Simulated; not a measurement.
# W2C: the cost of one run

Program: an electronic-structure code. Level of theory: DFT PBEsol, scalar-relativistic, plane waves, PAW. These are calculated values, not measurements.

## 1. The structure to begin with

It takes space group Pbcn (No. 60, orthorhombic). Conventional cell: a = 4.756 Å, b = 6.111 Å, c = 5.237 Å, α = 90.00°, β = 90.00°, γ = 90.00°. Around W (site symmetry 1) lie 3 C at 2.12 to 2.14 Å. C (site symmetry 2) has 6 W at 2.12 to 2.14 Å as nearest neighbours.

Coordinates:

```cif
data_structure
_symmetry_space_group_name_H-M 'P 1'
_symmetry_Int_Tables_number 1
_cell_length_a 4.7563
_cell_length_b 6.1110
_cell_length_c 5.2373
_cell_angle_alpha 90.000
_cell_angle_beta 90.000
_cell_angle_gamma 90.000
_cell_volume 152.23
loop_
_atom_site_label
_atom_site_type_symbol
_atom_site_fract_x
_atom_site_fract_y
_atom_site_fract_z
_atom_site_occupancy
W1 W 0.24480 0.12358 0.08119 1
W2 W 0.74481 0.37642 0.91881 1
W3 W 0.25520 0.37642 0.58119 1
W4 W 0.75519 0.12358 0.41881 1
W5 W 0.24480 0.87642 0.58119 1
W6 W 0.74481 0.62358 0.41881 1
W7 W 0.25520 0.62358 0.08119 1
W8 W 0.75519 0.87642 0.91881 1
C1 C 0.50000 0.12175 0.75000 1
C2 C 0.00000 0.37825 0.25000 1
C3 C 0.50000 0.87825 0.25000 1
C4 C 0.00000 0.62175 0.75000 1
```

Source of the structure: the Materials Project (structure only).

(A quick probe on a coarse mesh, which set the mesh and smearing, is not shown.)

## 3. A loose first relaxation

Input file input.yaml:

```yaml
crystal:
  lattice:
    - [4.756322, 0.0, 0.0]
    - [0.0, 6.111034, 0.0]
    - [0.0, 0.0, 5.237265]
  atoms:
    - { symbol: W, position: [0.244805, 0.12358, 0.081187] }
    - { symbol: W, position: [0.744805, 0.37642, 0.918813] }
    - { symbol: W, position: [0.255195, 0.37642, 0.581187] }
    - { symbol: W, position: [0.755195, 0.12358, 0.418813] }
    - { symbol: W, position: [0.244805, 0.87642, 0.581187] }
    - { symbol: W, position: [0.744805, 0.62358, 0.418813] }
    - { symbol: W, position: [0.255195, 0.62358, 0.081187] }
    - { symbol: W, position: [0.755195, 0.87642, 0.918813] }
    - { symbol: C, position: [0.5, 0.12175, 0.75] }
    - { symbol: C, position: [0.0, 0.37825, 0.25] }
    - { symbol: C, position: [0.5, 0.87825, 0.25] }
    - { symbol: C, position: [0.0, 0.62175, 0.75] }
basis:
  ecutwfc: 420
kpoints:
  mp_grid: { grid: [4, 4, 4] }
hamiltonian:
  xc: pbesol
scf:
  occupations: { method: gaussian, width: 0.1 }
output:
  forces: true
  stress: true
  eigenvalues: true
relax:
  adjacent_minimum: "off"
  f_tol: 0.05
  max_steps: 80
  cell: { stress_tol: 0.5 }
```

The run is started by

```
> dft run input.yaml --threads 4 --pin off --max-ram 10240MiB --backend cpu --events-out ev --progress --plain --runs-dir out
```

What time and memory should one allow on 4 threads of Intel Xeon at 2.70GHz, shared host?

About 43 s, with a peak of 0.75 GiB.
